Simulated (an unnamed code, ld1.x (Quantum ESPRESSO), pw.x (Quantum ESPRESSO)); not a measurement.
# Equation-of-state test of one PAW potential (Rb (Z = 37))

ld1.x (Quantum ESPRESSO) 7.5 input, shortened:

```
&input
   title='Rb', zed=37., rel=1, dft='PW', iswitch=3,
   config='[Kr] 4d1 5s0 5p0'
 /
 &inputp
   pseudotype=3, lpaw=.true., tm=.true., lloc=-1, rcloc=2.55,
   nlcc=.true., new_core_ps=.true., rcore=2.05,
   which_augfun='GAUSS', rmatch_augfun=2.65
 /
6
5S  1  0   0.00   0.00  3.40  4.65  0.0
5S  1  0   0.00   0.55  3.40  4.65  0.0
4P  2  1   6.00   0.00  2.55  2.80  0.0
5P  3  1   0.00   0.00  2.55  2.80  0.0
4D  3  2   1.00   0.00  3.70  4.20  0.0
4D  3  2   0.00   0.35  3.70  4.20  0.0
 &test
   configts(1)='4p6 4d1 5s0 5p0'
 /
```

Crystal test: diamond Rb in pw.x 7.5, no spin, 8³ k-points, Fermi–Dirac smearing 0.01 Ry, cutoffs 40/320 Ry. The lattice is a test structure that the element need not adopt, and mesh and smearing are coarse.

pw.x input:

```
&control
  calculation='scf', prefix='x', pseudo_dir='./', outdir='./tmp', tstress=.true., disk_io='low'
/
&system
  ibrav=0, nat=2, ntyp=1, ecutwfc=40, ecutrho=320, nbnd=15,
  occupations='smearing', smearing='fd', degauss=0.01
/
&electrons
  conv_thr=1e-09, mixing_beta=0.4, electron_maxstep=70
/
ATOMIC_SPECIES
Rb 1.0 Rb.UPF
CELL_PARAMETERS angstrom
  0.00000000 4.92304843 4.92304843
  4.92304843 0.00000000 4.92304843
  4.92304843 4.92304843 0.00000000
ATOMIC_POSITIONS crystal
Rb 0.0000 0.0000 0.0000
Rb 0.2500 0.2500 0.2500
K_POINTS automatic
8 8 8 0 0 0
```

```bash
pw.x < Rb.scf.in > Rb.scf.out
```

Problem. How does the run end?

Solution. Failed: no self-consistency to 1e-9 Ry within 70 iterations. The largest radius (4.65 bohr) exceeds half the bond length (4.03 bohr), so the spheres overlap, which is one possible source of error among others. Note: ghost state, extra bound levels that the all-electron valence spectrum of the same l lacks: s at -13.6 eV. A true bound ghost makes a file unfit for plane-wave use. Atomic configuration tests: test run stopped at test 6 of 8 (negative rho), 3 before it not solved. The log shows:

```
     iteration #  1     ecut=    40.00 Ry     beta= 0.40
     negative rho (up, down):  1.051E+01 0.000E+00
     total energy              =    -251.81323223 Ry
     estimated scf accuracy    <     391.92246496 Ry
     iteration #  2     ecut=    40.00 Ry     beta= 0.40
     negative rho (up, down):  3.867E+00 0.000E+00
     total energy              =    -451.03186230 Ry
     estimated scf accuracy    <     236.56717416 Ry
     iteration #  3     ecut=    40.00 Ry     beta= 0.40
     negative rho (up, down):  1.270E+00 0.000E+00
     total energy              =    -416.39770757 Ry
     estimated scf accuracy    <     126.78717189 Ry
     iteration #  4     ecut=    40.00 Ry     beta= 0.40
     negative rho (up, down):  2.108E+00 0.000E+00
     total energy              =    -433.10534259 Ry
     estimated scf accuracy    <       1.13428179 Ry
     [... 62 iterations left out ...]
     iteration # 67     ecut=    40.00 Ry     beta= 0.40
     c_bands:  3 eigenvalues not converged
     c_bands:  2 eigenvalues not converged
     c_bands:  2 eigenvalues not converged
     c_bands:  1 eigenvalues not converged
     [... 12 repeated lines left out ...]
     negative rho (up, down):  1.672E+01 0.000E+00
     total energy              =     217.50664458 Ry
     estimated scf accuracy    <       5.87125812 Ry
     iteration # 68     ecut=    40.00 Ry     beta= 0.40
     negative rho (up, down):  5.784E+01 0.000E+00
     total energy              =    -402.62719046 Ry
     estimated scf accuracy    <     734.28299196 Ry
     iteration # 69     ecut=    40.00 Ry     beta= 0.40
     negative rho (up, down):  6.390E+01 0.000E+00
     total energy              =    -361.29454344 Ry
     estimated scf accuracy    <    2306.52802021 Ry
     iteration # 70     ecut=    40.00 Ry     beta= 0.40
     negative rho (up, down):  7.383E+01 0.000E+00
     total energy              =    -224.45567743 Ry
     estimated scf accuracy    <    2551.28661123 Ry
     convergence NOT achieved after  70 iterations: stopping
```
